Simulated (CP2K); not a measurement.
The system is TiP.

```
Ti P
1.0
     3.92487    0.00000    0.00000
     1.96243    3.39903    0.00000
     1.96243    1.13301    3.20464
Ti P
1 1
Direct
  0.50000 0.50000 0.50000
  0.25000 0.25000 0.25000
```

The cell was built by a generator and needn't be a form met in nature.

Program: CP2K 2026.2. Alike in all runs: no spin polarisation; cell as given; k mesh 8 × 8 × 8.

Q: Order these runs on this cell by their pressure, lowest first.
A. level SCAN; potentials or basis POTENTIAL_UZH Ti GTH-PBE-q12, P GTH-PBE-q5; TZVP-MOLOPT-PBE-GTH basis; smearing fermi-dirac 0.05 eV; NGRIDS 4; points a segment of the path (NPOINTS) 8; bands added on the path 2; CUTOFF of the grids 675 Ry
B. level LDA; potentials or basis GTH_POTENTIALS Ti GTH-PADE-q12, P GTH-PADE-q5; TZVP-MOLOPT-PBE-GTH basis; smearing fermi-dirac 0.01 eV; NGRIDS 5; points a segment of the path (NPOINTS) 8; bands added on the path 6; CUTOFF of the grids 450 Ry
C. level BLYP; potentials or basis POTENTIAL_UZH Ti GTH-PBE-q12, P GTH-PBE-q5; TZVP-MOLOPT-PBE-GTH basis; smearing fermi-dirac 0.05 eV; NGRIDS 4; CUTOFF of the grids 675 Ry

A: B (-5.0 GPa), A (-0.9 GPa), C (3.7 GPa).

Caveats: the basis of atomic orbitals isn't converged, which shifts pressures, moduli and gaps; the potentials were made for another functional, which shifts forces and pressure (some runs).

Not every run made on this cell is shown here.

Wall times with 2 atoms in the input: LDA band structure, 29 s on one thread of Arm Neoverse V2; BLYP single point, 37 s on one thread of AMD EPYC 9R45 (Zen 5); SCAN band structure, 1.7 min on one thread of AMD EPYC 9R45 (Zen 5). Launch command of the longest: `OMP_NUM_THREADS=1 cp2k.psmp -i tip_bands.inp -o tip_bands.out`. Each time covers all that its run computed. The hosts were shared, so the times are rough.
